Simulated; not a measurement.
## How far is this ZrSeS from the hull?

The calculation used an electronic-structure code, DFT PBE, scalar-relativistic, plane waves, PAW. All cells share a 420 eV cutoff and Γ-centred k meshes spaced at most about 0.3 Å⁻¹ (2π included). No spin polarisation.

Formation energies are uncorrected and refer to the elements' standard structures at the same level.

Temperature and zero-point effects are left out. No dispersion correction is applied, so the spacing and binding between layers, chains or molecules are poorly described (P3m1), and this can change margins and order among such cells. The reference forms of S and Se are held partly by dispersion forces, which this level lacks.

The competitors are the elements and 14 reference phases of this chemical system (from databases or known types, among them Zr2S, Zr2Se, Zr2Se3, Zr2SeS, Zr3S2, Zr3S4, Zr9S2, ZrS), relaxed at the same level; other known phases may be missing.

The candidate was reached from: Janus sheet of the ZrCl2 type. This is a two-dimensional sheet: the third axis spans vacuum and isn't periodic.

```yaml
crystal:
  periodic: [true, true, false]
  lattice:
    - [3.63990, 0.00000, 0.00000]
    - [-1.81995, 3.15224, 0.00000]
    - [0.00000, 0.00000, 31.02952]
  atoms:
    - { symbol: Zr, position: [0.00000, 0.00000, 0.28637] }
    - { symbol: Se, position: [0.33333, 0.66667, 0.34288] }
    - { symbol: S, position: [0.33333, 0.66667, 0.23799] }
```

Question: Is it stable, and against what?

Answer: Not the lowest form: another structure of the same formula lies lower. Its formation energy is -1.299 eV/atom. The lowest competing phase at this composition is this:

```tsv
phase	space group	source	share of atoms	ΔE_f (eV/atom)
ZrSeS	P3m1 (No. 156)	Materials Project	1.0000	-1.465
```

The candidate lies 166 meV/atom above this phase (165 meV/atom from unrounded values). The rivals are bulk phases, so the margin includes the cost of making a free sheet. Whether it is a true minimum wasn't tested by phonons.
